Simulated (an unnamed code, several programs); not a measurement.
CsBr (zincblende), relaxed with r2SCAN in the unnamed code (plane waves, PAW): it is cubic, F-43m (No. 216); conventional cell a = 8.184 Å, 68.51 Å³ an atom. Around Cs lie 4 Br at 3.54 Å; around Br lie 4 Cs at 3.54 Å. The cell was then scaled with its shape and fractional coordinates held. Spin-unpolarised throughout. Whether this structure exists isn't addressed.

| V (Å³/atom) | E (meV/atom) |
| --- | --- |
| 64.396 | 5.07 |
| 68.507 | 0.00 |
| 70.562 | 1.92 |
| 72.617 | 6.18 |

Problem. Pass a cubic E = c₀ + c₁u + c₂u² + c₃u³, with u = V − 69.021 Å³, through these points.

Solution. c₀ = 0.23, c₁ = +0.623, c₂ = 0.319, c₃ = -0.0091 (meV and Å³).

Problem. Where is the minimum, and what bulk modulus follows?

Solution. dE/du = 0 at u = -0.940, so V₀ = 68.08 Å³. B = V₀ d²E/dV² = 68.08 × (2c₂ + 6c₃u) = 68.08 × 0.689 = 47 meV/Å³, and 1 meV/Å³ is 0.16022 GPa: 8 GPa. A third-order Birch-Murnaghan fit to all five points gives 68.07 Å³ and 7 GPa.

Problem. Predict the energy and the pressure at the withheld volume, 66.451 Å³.

Solution. With u = -2.570: E ≈ 0.89 meV and P = −dE/dV ≈ +0.19 GPa. The run gives 0.87 meV and, from its stress, +0.19 GPa.

Timing: 5 of the runs behind this (r2SCAN single point; inputs of 2 atoms) took 3.6 to 4.3 s of wall time each (median 3.8 s), on 2 threads of Intel Xeon Platinum 8259CL (Skylake/Cascade Lake). The hosts were shared, and the unnamed code was a development build.
